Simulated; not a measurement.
Input

```yaml
crystal:
  lattice:
    - [-1.5179840853, 1.5179840853, 1.5179840853]
    - [1.5179840853, -1.5179840853, 1.5179840853]
    - [1.5179840853, 1.5179840853, -1.5179840853]
  atoms:
    - { symbol: Os, position: [0.0, 0.0, 0.0] }
hamiltonian:
  xc: lda
  pseudopotentials:
    kind: paw
    paw:
      Os: "pseudopotentials/Os.paw"
basis:
  ecutwfc: 420
  fft_grid_basis: typed
kpoints:
  mp_grid: { grid: [14, 14, 14], shift: [0, 0, 0] }
magnetization:
  spin_polarized: false
scf:
  occupations: { method: fermi_dirac, width: 0.1 }
relax:
  max_steps: 60
  f_tol: 0.01
  cell: {}
output:
  write_density: true
  write_potential: true
  elf: true
  volumetric_format: npy
```

Terminal output

```
Warning: the record states the generating functional pbe (its physics header spells it `PBE`), which answers neither for hamiltonian.xc's functional nor for the lda family's — results may be inconsistent (PPs are generated against a specific XC)
Engine: dft, x86_64-unknown-linux-gnu
Pseudopotentials: kind: paw
Pseudopotential: Os, paw, valence charge 16, recommended cutoff 420 eV (normal) 
Functional definition: SPW92
  exchange = slater_x
  correlation = pw_c
Crystal: 1 atoms, lattice volume = 13.991 Å³
Basis set: ecut = 420 eV, 249 PW (Γ)
Bands: 12, of which v1, the nominal top of the filled ones, is band 8 counted from 1 (7 counted from 0)
Symmetry: 48 space group operations
Space group: Im-3m (ITA 229), of the structure as read, at distance tolerance 2.4e-5 Å
k-points: 104 of 2744
Non-local potential: Os, projectors of the file, l = 0: 3, l = 1: 2, l = 2: 2, l = 3: 1
PAW form: soft (Blöchl's): semilocal exchange-correlation on the pseudo side does not see the compensation charge
PAW frozen core: Os, regenerated for the run's functional, and the local potential with it (the file was generated under x = pbe(κ = 0.804, μ = 0.2195149727645171), c = pbe(β = 0.06672455060314922))
PAW one-centre angular grid: Os, 590 points (default); XC on 64 Gauss nodes
Initial density: superposition of atomic densities (neutral atoms: chi_scale 0, normalization atom), corrected by the library's trained network
Initial wavefunctions: pseudopotential atomic-orbital guess
Functional: x = slater, c = lda
SCF iter   1: F=—  HF=-11117.569379 eV  |F-HF|=—  |Δ(HF+E_count)|=         —  Δρ=7.75e-3  dr2=1.87e-3  ethr=1.77e-3  ⟨swp⟩=5.0  Hψ=6265  notcnv=0
SCF iter   2: F=—  HF=-11117.568713 eV  |F-HF|=—  |Δ(HF+E_count)|=   6.66e-4  Δρ=3.67e-3  dr2=3.27e-4  ethr=1.17e-5  ⟨swp⟩=2.0  Hψ=2403  notcnv=0
SCF iter   3: F=—  HF=-11117.568782 eV  |F-HF|=—  |Δ(HF+E_count)|=   6.89e-5  Δρ=6.13e-4  dr2=1.19e-5  ethr=2.05e-6  ⟨swp⟩=1.0  Hψ=1248  notcnv=0
SCF iter   4: F=—  HF=-11117.568781 eV  |F-HF|=—  |Δ(HF+E_count)|=   9.56e-7  Δρ=5.38e-5  dr2=1.52e-7  ethr=7.46e-8  ⟨swp⟩=2.5  Hψ=1837  notcnv=0
iter 5 did not close the SCF: its close was put off for the readings that it lacked (scf_convergence_deferred on its scf_iter line)
SCF iter   5: F=-11117.568781 eV  HF=-11117.568781 eV  |F-HF|=1.37e-8  |Δ(HF+E_count)|=   1.44e-8  Δρ=1.36e-5  dr2=1.92e-8  ethr=9.51e-10  ⟨swp⟩=2.1  Hψ=1682  notcnv=0
SCF iter   6: F=-11117.568781 eV  HF=-11117.568781 eV  |F-HF|=1.16e-9  |Δ(HF+E_count)|=   7.22e-9  Δρ=4.11e-6  dr2=1.66e-9  ethr=1.20e-10  ⟨swp⟩=4.4  Hψ=5991  notcnv=0
SCF 1 converged in 6 iterations: F = -11117.568781 eV  dr2 = 1.66e-9
relax step   1: F+E_penalty+E_count = -11117.56878125 eV  Δ(F+E_penalty+E_count) = +0.000e0 eV  max|allowed force component| = 0.000e0 eV/Å  Δτ_max = 0.0000 Å  P = +4.730 GPa  Ω = 13.991 Å³  (6 SCF iters, dr2 threshold 1.00e-7 eV, accepted)
...
Initial wavefunctions: pseudopotential atomic-orbital guess (no wavefunctions were taken with the density)
iter 1 solved again at ethr=3.52e-8 eV; its pass at ethr=3.10e-3 eV (dr2=5.64e-6 eV) is discarded
SCF iter   1: F=—  HF=-11117.571161 eV  |F-HF|=—  |Δ(HF+E_count)|=         —  Δρ=2.70e-5  dr2=1.40e-8  ethr=3.52e-8  ⟨swp⟩=2.9  Hψ=9648  notcnv=0
SCF iter   2: F=—  HF=-11117.571158 eV  |F-HF|=—  |Δ(HF+E_count)|=   3.62e-6  Δρ=1.32e-5  dr2=3.15e-9  ethr=8.76e-11  ⟨swp⟩=2.3  Hψ=1901  notcnv=0
SCF iter   3: F=—  HF=-11117.571158 eV  |F-HF|=—  |Δ(HF+E_count)|=  7.84e-10  Δρ=1.33e-6  dr2=2.35e-10  ethr=1.97e-11  ⟨swp⟩=2.0  Hψ=1352  notcnv=0
SCF iter   4: F=-11117.571158 eV  HF=-11117.571158 eV  |F-HF|=3.64e-12  |Δ(HF+E_count)|=  9.64e-11  Δρ=2.05e-7  dr2=1.70e-12  ethr=1.00e-12  ⟨swp⟩=3.2  Hψ=5377  notcnv=0
SCF 5 converged in 4 iterations: F = -11117.571158 eV  dr2 = 1.70e-12
relax step   5: F+E_penalty+E_count = -11117.57115780 eV  Δ(F+E_penalty+E_count) = -4.812e-5 eV  max|allowed force component| = 0.000e0 eV/Å  Δτ_max = 0.0000 Å  P = -0.010 GPa  Ω = 14.154 Å³  stress off target by 9.54e-3 GPa  SCF on the basis re-selected at this cell (its energy is not comparable with the rows above)  (4 SCF iters)
basis re-selected at this cell: Δ(F+E_penalty+E_count) = -4.812e-5 eV, ΔP = -0.006 GPa vs the last step (what re-selecting the basis moved, of the pressure what is left beyond the Pulay correction that the steps carried, after the strain that the cell walked since its last selection, with what the two solves' SCF thresholds leave and, on support functions, any second-order correction that the steps lacked; it is no measure of the basis error at this ecutwfc). This SCF's stress stands 9.54e-3 GPa from its target on what of the cell is left free (relax.cell.stress_tol is 5.00e-2 GPa) and its largest allowed force component is 0.00e0 eV/Å (relax.f_tol is 1.00e-2 eV/Å): within both
SCF converged after 4 iterations
Free energy (F): -11117.571158 eV
Harris-Foulkes:  -11117.571158 eV  (|F-HF|=3.64e-12)
Internal energy: -11117.525204 eV  (E = F + TS)
E sigma→0 (E₀):  -11117.548181 eV
Entropy (-TS):   -0.045954 eV (-45.954 meV/atom)
Fermi energy:    25.571283 eV
--- Per-component energies (eV) ---
  E_band       = -73.281427
  E_kinetic    = 564.182729
  E_local      = -804.073604  (includes V_loc(G=0)·N_el)
  E_nonlocal   = 5.275781
  E_hartree    = 330.700737
  E_xc         = -265.278639
  E_vxc        = -284.143862  (∫ρ·V_xc dr)
  E_paw        = -8747.807954  (= ΣΔE_a)
  E_vpaw       = -215.923861  (= ΣTr[D̂ρ^β])
  E_aug_tail   = -0.000088  (compensation charges beyond the density's cutoff)
  E_ewald      = -2200.886900
  E_core_change = 0.362734  (= ΣΔE_core)
  E_smearing   = -0.045954  (= −TS)
  E_closure    = -0.000000  (closes the sum)
  Σ components = -11117.571158   (vs F -11117.571158, Δ=0.00e0)
--- Forces (eV/Å), atoms counted from 1 ---
  atom   1  Os     0.00000000    -0.00000000    -0.00000000
  max |Σ_I F_I| component: 1.05e-30 eV/Å
--- Stress (GPa, compression-positive) ---
       -0.009544      -0.000000      -0.000000
        0.000000      -0.009544       0.000000
       -0.000000       0.000000      -0.009544
  P = ⅓ Tr σ = -0.0095 GPa (-0.095 kbar)
--- Band table (eV; the first three rows and the last of 104) ---
  k-point 0: bands = ["-61.1669", "-20.0234", "-20.0234", "-20.0234", "14.4585", "22.1230", "22.1230", "22.1230", "25.4949", "25.4949", "40.9189", "40.9189"]
  k-point 1: bands = ["-61.1617", "-20.0792", "-20.0415", "-20.0236", "14.7110", "21.9932", "22.1068", "22.3563", "25.3074", "25.5017", "41.0976", "41.3250"]
  k-point 2: bands = ["-61.1472", "-20.2335", "-20.0919", "-20.0238", "15.4209", "21.6473", "22.0153", "23.0416", "24.9647", "25.5337", "41.4285", "42.4115"]
  k-point 103: bands = ["-60.9823", "-20.7826", "-20.7826", "-20.7826", "18.0010", "18.0010", "28.1182", "28.1182", "28.1182", "33.4610", "33.4610", "33.4610"]
--- Relaxed structure (4 steps of the walk, 3 accepted, 1 SCFs on fresh bases) ---
  F+E_penalty+E_count = -11117.57115780 eV   max|allowed force component| = 0.000e0 eV/Å   (the final SCF, on the basis selected at the relaxed cell)
  cell:  # Å, volume = 14.1544 Å³
    - [-1.5238561212467518, 1.5238561212467518, 1.5238561212467518]
    - [1.5238561212467518, -1.5238561212467518, 1.5238561212467518]
    - [1.5238561212467518, 1.5238561212467518, -1.5238561212467518]
  atoms:
    - { symbol: Os, position: [0.0, 0.0, 0.0] }
```

Run time: the run behind this took 3.8 s of wall time on 2 threads of Intel Xeon Platinum 8488C (Sapphire Rapids). The host was shared with other jobs. The program was a development build.
